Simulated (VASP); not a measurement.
# In2SbAs (R3m) in VASP: notebook

One crystal, In2SbAs, is run at these levels: r2SCAN, LDA; tasks: band structure.

All numbers are computed with VASP 6.6.1; they aren't measurements. Logs are shortened: lines on timing, memory, paths and dates and some standing lists are left out, and cuts for length are marked.

### 1 The structure

It takes space group R3m (No. 160, trigonal). The conventional cell has a = 4.482 Å, b = 4.482 Å, c = 21.967 Å, α = 90.00°, β = 90.00°, γ = 120.00°. In (site symmetry 3m) is surrounded by 3 As at 2.71 Å and 1 Sb at 2.84 Å. Around In (site symmetry 3m) lie 1 As at 2.65 Å and 3 Sb at 2.79 Å. Sb (site symmetry 3m) has 4 In at 2.79 to 2.84 Å as nearest neighbours. As (site symmetry 3m) is surrounded by 4 In at 2.65 to 2.71 Å.

The cell comes from a database or a generator and needn't be the stable form of this composition.

### 2 Band structure, r2SCAN

INCAR reads:

```
SYSTEM = In2SbAs
ALGO = Normal
EDIFF = 1E-6
ENCUT = 520
ISIF = 2
ISMEAR = 0
LASPH = .TRUE.
LCHARG = .FALSE.
LMIXTAU = .TRUE.
LREAL = .FALSE.
LWAVE = .FALSE.
METAGGA = R2SCAN
NELM = 100
PREC = Accurate
SIGMA = 0.02
```

KPOINTS reads:

```
k-points
0
G
  9 9 9
  0 0 0
```

POSCAR reads:

```
In2SbAs                                 
1.0
   -0.0000000000     -3.1691429761     -3.1691429761
   -3.1691429761     -0.0000000000     -3.1691429761
    3.1712536166      3.1712536166     -6.3403966025
  In              Sb              As            
     2     1     1
Direct
     0.6296611806234442    0.6296611806234442    0.1110164581295750
     0.1201381226472733    0.1201381226472733    0.6395856320582707
     0.5005437299980319    0.5005437299980319    0.4983688100059112
     0.9996569667312505    0.9996569667312505    0.0010290998062430
```

KPOINTS_OPT reads:

```
path GLB1,BZGX,QFP1Z,LP
20
line-mode
reciprocal
 0.0000000000  0.0000000000  0.0000000000  G
 0.0000000000 -0.5000000000  0.0000000000  L

 0.0000000000 -0.5000000000  0.0000000000  L
 0.3749999999 -0.3125000000  0.1875000000  B1

 0.3125000000 -0.3125000000  0.5000000000  B
 0.0000000000  0.0000000000  0.5000000000  Z

 0.0000000000  0.0000000000  0.5000000000  Z
 0.0000000000  0.0000000000  0.0000000000  G

 0.0000000000  0.0000000000  0.0000000000  G
 0.3437500000 -0.3437500000  0.0000000000  X

 0.3437500000 -0.3125000000  0.3437500000  Q
 0.5000000000  0.0000000000  0.5000000000  F

 0.5000000000  0.0000000000  0.5000000000  F
 0.4687500001  0.0000000000  0.6562500000  P1

 0.4687500001  0.0000000000  0.6562500000  P1
 0.0000000000  0.0000000000  0.5000000000  Z

 0.0000000000 -0.5000000000  0.0000000000  L
 0.0000000000 -0.4687500001  0.3437500000  P
```

Potentials or basis: VASP PAW PBE potentials, release 64 (In_d, Sb, As).

Run with:

```sh
> cat potpaw_PBE.64/In_d/POTCAR potpaw_PBE.64/Sb/POTCAR potpaw_PBE.64/As/POTCAR > POTCAR
> mpirun -np 1 vasp_std > vasp.out
```

OUTCAR:

```text
SYSTEM = In2SbAs
   EDIFF = 1E-6
   ENCUT = 520
   ISIF = 2
   ISMEAR = 0
   LASPH = .TRUE.
   LREAL = .FALSE.
   METAGGA = R2SCAN
   NELM = 100
   PREC = Accurate

 ion  position               nearest neighbor table
   1  0.630  0.630  0.111-   4 2.71   4 2.71   4 2.71   3 2.84
   2  0.120  0.120  0.640-   4 2.65   3 2.79   3 2.79   3 2.79
   3  0.501  0.501  0.498-   2 2.79   2 2.79   2 2.79   1 2.84
   4  1.000  1.000  0.001-   2 2.65   1 2.71   1 2.71   1 2.71

  LATTYP: Found a trigonal (rhomboedric) cell.
 ALAT       =     7.7662299745
 COS(alpha) =     0.8334812385

  Lattice vectors:

 A1 = (   3.1712536166,   6.3403965927,  -3.1712536264)
 A2 = (   6.3403965927,   3.1712536166,  -3.1712536264)
 A3 = (   3.1712536166,   3.1712536166,  -6.3403966025)

Analysis of symmetry for initial positions (statically):
=====================================================================
 Subroutine PRICEL returns:
 Original cell was already a primitive cell.

 Routine SETGRP: Setting up the symmetry group for a
 trigonal (rhombohedral) supercell.

 Subroutine GETGRP returns: Found  6 space group operations
 (whereof  6 operations were pure point group operations)
 out of a pool of 12 trial point group operations.

The static configuration has the point symmetry C_3v.

Analysis of symmetry for dynamics (positions and initial velocities):
=====================================================================
 Subroutine PRICEL returns:
 Original cell was already a primitive cell.

 Routine SETGRP: Setting up the symmetry group for a
 trigonal (rhombohedral) supercell.

 Subroutine GETGRP returns: Found  6 space group operations
 (whereof  6 operations were pure point group operations)
 out of a pool of 12 trial point group operations.

The dynamic configuration has the point symmetry C_3v.

 Subroutine INISYM returns: Found  6 space group operations
 (whereof  6 operations are pure point group operations),
 and found     1 'primitive' translations

----------------------------------------------------------------------------------------

                                     Primitive cell

  volume of cell :     127.3803

  direct lattice vectors                    reciprocal lattice vectors
     0.000000000 -3.169142976 -3.169142976     0.078898808 -0.236643913 -0.078898808
    -3.169142976  0.000000000 -3.169142976    -0.236643913  0.078898808 -0.078898808
     3.171253617  3.171253617 -6.340396603     0.078846297  0.078846297 -0.078846297

  length of vectors
     4.481844978  4.481844978  7.766229978     0.261630246  0.261630246  0.136565792

  position of ions in fractional coordinates (direct lattice)
     0.629661181  0.629661181  0.111016458
     0.120138123  0.120138123  0.639585632
     0.500543730  0.500543730  0.498368810
     0.999656967  0.999656967  0.001029100

  ion indices of the primitive-cell ions
   primitive index   ion index
                 1           1
                 2           2
                 3           3
                 4           4

----------------------------------------------------------------------------------------

 KPOINTS: k-points

Automatic generation of k-mesh.
 Grid dimensions read from file:
 generate k-points for:    9    9    9

 Generating k-lattice:

  Cartesian coordinates                     Fractional coordinates (reciprocal lattice)
     0.008766534 -0.026293768 -0.008766534     0.111111111  0.000000000 -0.000000000
    -0.026293768  0.008766534 -0.008766534     0.000000000  0.111111111 -0.000000000
     0.008760700  0.008760700 -0.008760700     0.000000000  0.000000000  0.111111111

  Length of vectors
     0.029070027  0.029070027  0.015173977

  Shift w.r.t. Gamma in fractional coordinates (k-lattice)
     0.000000000  0.000000000  0.000000000

 Subroutine IBZKPT returns following result:
 ===========================================

 Found     85 irreducible k-points:

 Following reciprocal coordinates:
            Coordinates               Weight
  0.000000  0.000000  0.000000      1.000000
  0.111111  0.000000  0.000000      6.000000
  0.222222  0.000000  0.000000      6.000000
  0.333333  0.000000  0.000000      6.000000
  0.444444  0.000000  0.000000      6.000000
  0.111111  0.111111  0.000000      6.000000
[... 16 lines left out ...]
 -0.333333  0.333333  0.000000      6.000000
  0.444444  0.444444  0.000000      6.000000
 [... further k-points ...]
   k-points           NKPTS =     85   k-points in BZ     NKDIM =     85   number of bands    NBANDS=     22
   number of dos      NEDOS =    301   number of ions     NIONS =      4
   total plane-waves  NPLWV =  77760
   dimension x,y,z NGX =    36 NGY =   36 NGZ =   60
   dimension x,y,z NGXF=    72 NGYF=   72 NGZF=  120
   ions per type =               2   1   1
   NGX,Y,Z   is equivalent  to a cutoff of  13.35, 13.35, 12.84 a.u.
   NGXF,Y,Z  is equivalent  to a cutoff of  26.71, 26.71, 25.69 a.u.
 SYSTEM =  In2SbAs
   PREC   = accura    normal or accurate (medium, high low for compatibility)
   ISTART =      0    job   : 0-new  1-cont  2-samecut
   ICHARG =      2    charge: 1-file 2-atom 10-const
   ISPIN  =      1    spin polarized calculation?
   LNONCOLLINEAR =      F non collinear calculations
   LSORBIT =      F    spin-orbit coupling
   LASPH  =      T    aspherical Exc in radial PAW
   ENCUT  =  520.0 eV  38.22 Ry    6.18 a.u.   8.33  8.33 14.44*2*pi/ulx,y,z
   NELM   =    100;   NELMIN=  2; NELMDL= -5     # of ELM steps
   EDIFF  = 0.1E-05   stopping-criterion for ELM
   LREAL  =      F    real-space projection
   EDIFFG = 0.1E-04   stopping-criterion for IOM
   NSW    =      0    number of steps for IOM
   IBRION =     -1    ionic relax: 0-MD 1-quasi-New 2-CG
   NFREE  =      0    steps in history (QN), initial steepest desc. (CG)
   ISIF   =      2    stress and relaxation
   ISYM   =      2    0-nonsym 1-usesym 2-fastsym
   POTIM  = 0.5000    time-step for ionic-motion
   TEBEG  =    0.0;   TEEND  =   0.0 temperature during run
   PSTRESS=    0.0 pullay stress
   NELECT =      36.0000    total number of electrons
   NUPDOWN=      -1.0000    fix difference up-down
   EMIN   =  10.00;   EMAX   =-10.00  energy-range for DOS
   EFERMI =   0.00;   METHOD = LEGACY
   ISMEAR =     0;   SIGMA  =   0.02  broadening in eV -4-tet -1-fermi 0-gaus
   EFERMI_NEDOS =   21; number of points for ismear=-14 and -15
   IALGO  =     38    algorithm
   IMIX   =      4    mixing-type and parameters
     AMIX     =   0.40;   BMIX     =  1.00
     AMIX_MAG =   1.60;   BMIX_MAG =  1.00
  volume/ion in A,a.u.               =      31.85       214.90
  Fermi-wavevector in a.u.,A,eV,Ry     =   1.074339  2.030207 15.703917  1.154205
  Thomas-Fermi vector in A             =   2.210165
   LORBIT       =      0    0 simple, 1 ext, 2 COOP (PROOUT), +10 PAW based schemes
   METAGGA = R2SCAN    functional components
   LHFCALC =     F    Hartree Fock is set to
   AEXX    =    0.0000 exact exchange contribution
   IVDW    =     0    specifies the selected vdW correction
   LEPSILON=     F    determine dielectric tensor
   LRPA    =     F    only Hartree local field effects (RPA)
 non-spin polarized calculation
 Gauss-broadening in eV      SIGMA  =   0.02
  energy-cutoff  :      520.00
  volume of cell :      127.38
 maximum number of plane-waves:      3457
 NGX is ok and might be reduce to    36
   NGX = 17   NGY = 17   NGZ = 29

 number of electron      35.9999996 magnetization

 Free energy of the ion-electron system (eV)
  ---------------------------------------------------
  ext. energy  EPLUGINS =         0.00000000
  ---------------------------------------------------
  free energy    TOTEN  =       -86.71222695 eV

  energy without entropy =      -86.71219331  energy(sigma->0) =      -86.71221013

 E-fermi :   4.4825     XC(G=0):  -9.2860

 val. band max:        4.4820699823   @ k =   0.0000   0.0000   0.0000
 cond. band min:       4.5685307647   @ k =   0.0000   0.0000   0.1111
 fundamental gap:      0.0864607823
 Fermi energy:         4.4825049459

 k-point     1 :       0.0000    0.0000    0.0000
  band No.  band energies     occupation
      1     -10.8018      2.00000
      2     -10.7332      2.00000
      3     -10.7332      2.00000
      4     -10.6484      2.00000
      5     -10.6484      2.00000
      6     -10.5527      2.00000
[... 14 lines left out ...]
     21       7.9883      0.00000
     22       7.9913      0.00000

 k-point     2 :       0.1111    0.0000    0.0000
  band No.  band energies     occupation
      1     -10.8038      2.00000
      2     -10.7372      2.00000
      3     -10.7294      2.00000
      4     -10.6498      2.00000
      5     -10.6476      2.00000
      6     -10.5507      2.00000
[... 14 lines left out ...]
     21       7.7824      0.00000
     22       8.3664      0.00000

 k-point     3 :       0.2222    0.0000    0.0000
  band No.  band energies     occupation
      1     -10.8127      2.00000
      2     -10.7426      2.00000
      3     -10.7204      2.00000
      4     -10.6532      2.00000
      5     -10.6451      2.00000
      6     -10.5520      2.00000
[... 14 lines left out ...]
     21       7.5944      0.00000
     22       8.7510      0.00000
[... 476 lines left out ...]
 k-point    23 :      -0.3333    0.3333    0.0000
  band No.  band energies     occupation
      1     -10.8378      2.00000
      2     -10.7472      2.00000
      3     -10.7083      2.00000
      4     -10.6520      2.00000
      5     -10.6462      2.00000
      6     -10.5622      2.00000
[... 14 lines left out ...]
     21       8.3614      0.00000
     22       9.1172      0.00000

 k-point    24 :       0.4444    0.4444    0.0000
  band No.  band energies     occupation
      1     -10.8420      2.00000
      2     -10.7444      2.00000
      3     -10.7073      2.00000
      4     -10.6601      2.00000
      5     -10.6381      2.00000
      6     -10.5647      2.00000
[... 14 lines left out ...]
     21       6.3455      0.00000
     22       8.8152      0.00000

 [... further k-points ...]

------------------------ aborting loop because EDIFF is reached ----------------------------------------

  FORCE on cell =-STRESS in cart. coord.  units (eV):
  Direction    XX          YY          ZZ          XY          YZ          ZX
  --------------------------------------------------------------------------------------
  -------------------------------------------------------------------------------------
  Total       -0.1068989     -0.1068989     -0.1068989      0.0080374     -0.0080374     -0.0080374
  in kB       -1.3445643     -1.3445643     -1.3445643      0.1010939     -0.1010939     -0.1010939
  external PRESSURE =      -1.3445643 kB  Pullay stress =       0.0000000 kB

 VOLUME and BASIS-vectors are now :
 -----------------------------------------------------------------------------
  energy-cutoff  :      520.00
  volume of cell :      127.38
      direct lattice vectors                 reciprocal lattice vectors
     0.000000000 -3.169142976 -3.169142976     0.078898808 -0.236643913 -0.078898808
    -3.169142976  0.000000000 -3.169142976    -0.236643913  0.078898808 -0.078898808
     3.171253617  3.171253617 -6.340396603     0.078846297  0.078846297 -0.078846297

 POSITION                                       TOTAL-FORCE (eV/Angst)
 -----------------------------------------------------------------------------------
     -1.64342     -1.64342     -4.69486         0.000723      0.000723     -0.000723
      1.64755      1.64755     -4.81670         0.000430      0.000430     -0.000430
     -0.00584     -0.00584     -6.33245         0.001860      0.001860     -0.001860
     -3.16479     -3.16479     -6.34264        -0.003013     -0.003013      0.003013
 -----------------------------------------------------------------------------------
    total drift:                                0.000257      0.000257     -0.000202

  FREE ENERGIE OF THE ION-ELECTRON SYSTEM (eV)
  ---------------------------------------------------
  free  energy   TOTEN  =       -86.7122269483 eV

  energy  without entropy=      -86.7121933082  energy(sigma->0) =      -86.71221013
```

It took 20 min on 1 thread of Intel Xeon Platinum 8488C (Sapphire Rapids), shared host; peak memory 0.55 GiB.

What came out:

```
Free energy             : -86.7122 eV
Pressure                : -0.1 GPa
Largest force           : 0.005 eV/Å
Band gap along the path : none (metal or under the smearing width)
```

Forces in eV/Å, atoms in the order of the input:
```
In   0.001  0.001 -0.001
In   0.000  0.000  0.000
Sb   0.002  0.002 -0.002
As  -0.003 -0.003  0.003
```

Levels at the corners of the path, in eV from the Fermi level:
| point | band 15 | band 16 | band 17 | band 18 | band 19 | band 20 | band 21 | band 22 |
| --- | --- | --- | --- | --- | --- | --- | --- | --- |
| Γ | -1.34 | -0.58 | -0.23 | 0.00 | 0.00 | 1.23 | 3.51 | 3.51 |
| L | -2.91 | -2.78 | -2.22 | -1.58 | 1.77 | 2.36 | 3.83 | 4.09 |
| L | -2.91 | -2.78 | -2.22 | -1.58 | 1.77 | 2.36 | 3.83 | 4.09 |
| B1 | -3.39 | -3.09 | -2.11 | -1.85 | 2.23 | 2.34 | 4.08 | 4.90 |
| B | -3.39 | -3.09 | -2.11 | -1.85 | 2.23 | 2.34 | 4.08 | 4.90 |
| Z | -1.19 | -1.19 | -0.31 | -0.31 | 0.47 | 1.78 | 4.17 | 4.17 |
| Z | -1.19 | -1.19 | -0.31 | -0.31 | 0.47 | 1.78 | 4.17 | 4.17 |
| Γ | -1.34 | -0.58 | -0.23 | 0.00 | 0.00 | 1.23 | 3.51 | 3.52 |
| Γ | -1.34 | -0.58 | -0.23 | 0.00 | 0.00 | 1.23 | 3.51 | 3.53 |
| X | -3.48 | -3.05 | -2.18 | -1.85 | 2.06 | 2.92 | 3.84 | 4.57 |
| Q | -3.48 | -3.05 | -2.18 | -1.85 | 2.06 | 2.92 | 3.84 | 4.57 |
| F | -2.53 | -2.47 | -1.17 | -1.08 | 0.71 | 1.59 | 1.72 | 4.33 |
| F | -2.53 | -2.47 | -1.17 | -1.08 | 0.71 | 1.59 | 1.72 | 4.33 |
| P1 | -2.53 | -2.46 | -1.77 | -1.19 | 1.22 | 1.76 | 1.99 | 4.13 |
| P1 | -2.53 | -2.46 | -1.77 | -1.19 | 1.22 | 1.76 | 1.99 | 4.13 |
| Z | -1.19 | -1.19 | -0.31 | -0.31 | 0.47 | 1.78 | 4.17 | 4.17 |
| L | -2.91 | -2.78 | -2.22 | -1.58 | 1.77 | 2.36 | 3.83 | 4.09 |
| P | -2.53 | -2.46 | -1.77 | -1.19 | 1.22 | 1.76 | 1.99 | 4.13 |

Caveat: the PAW data sets were made with another functional, which shifts forces and pressure a little; spin-orbit coupling is left out, which moves the levels of the heavy elements.

(Continued in part 2 of 2.)
